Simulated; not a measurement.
# Structures of Nb$_{2}$Cl: which is lowest?

Plane-wave DFT with scalar-relativistic PAW potentials, cutoff 420 eV, Γ-centred meshes chosen by cell and gap, Gaussian smearing with energies taken to zero width. Every cell was relaxed (cell and atoms) in a run of its own, within the symmetry of its start. Functional: PBE.

Relaxed structures (starts from databases or built by putting these elements on another compound's sites):
A. I4/mmm, 3 atoms in the computed cell, a = 4.336 Å, c = 5.634 Å; sites (symmetry × multiplicity) Nb -4m2 × 4, Cl 4/mmm × 2; start: built
B. P-62m, 9 atoms in the computed cell, a = 7.821 Å, c = 2.921 Å; sites (symmetry × multiplicity) Nb m2m × 3 + m2m × 3, Cl -6.. × 2 + -62m × 1; start: built

Q: Rank them by energy. Could pressure change the order?

A:
| structure | group | E − E(lowest) (meV/atom) | V (Å³/atom) | gap on mesh (eV) |
| --- | --- | --- | --- | --- |
| B | P-62m | 0.0 | 17.19 | 0.00 |
| A | I4/mmm | 510 | 17.65 | 0.00 |

B is lowest, 510 meV/atom under A. The lowest is also the densest of these, so pressure wouldn't bring one of the others in at first order. Other structures may lie lower than all of these, and vibrations aren't counted.

Spin polarisation was left out, and a magnetic state may lie lower.

Run times: of two timed runs behind this (PBE cell relaxation; inputs of 3 to 9 atoms), the shorter took 31 s of wall time and the longer 1.7 min, on one thread of AMD EPYC 9R45 (Zen 5). Launch command: `dft run input.yaml --threads 1 --pin off --max-ram 2560MiB --backend cpu --events-out ev --progress --plain --runs-dir out`. The hosts were shared with other jobs. The program was a development build.
